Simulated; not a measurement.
**CsBr, a known structure type with other elements, at an estimated volume**

```
CELL_PARAMETERS angstrom
0.00000 3.54080 3.54080
3.54080 0.00000 3.54080
3.54080 3.54080 0.00000
ATOMIC_POSITIONS crystal
Cs 0.00000 0.00000 0.00000
Br 0.50000 0.50000 0.50000
```

Single point with PBE, no spin polarisation. Cutoff 420 eV, PAW datasets, 6×6×6 Γ-centred k mesh, fermi-dirac filling (width 0.1 eV).

- Contacts: Cs–Br at 3.54 Å: least valence density 0.09 e/Å³ and ELF 0.07 there, a closed-shell (ionic or weak) contact. Both are smooth PAW fields, read partly inside the augmentation spheres.
- Stress: The pressure is 1.8 GPa (compression positive), so with the atoms held at these fractions the cell would first expand.
- Charges: Bader charges in e: Cs +0.81, Br -0.81. In the mean Cs gives up most and Br takes most.
- Electronic structure: The gap is 4.60 eV, indirect (the least direct gap found is 4.60 eV).
- Forces: The forces vanish by the symmetry of the sites.

Origin: a known structure type with other elements, at an estimated volume, so it need not be a known compound.

The run behind this (2 atoms in its input) took 10 s on one thread (processor not recorded). The program was a development build.
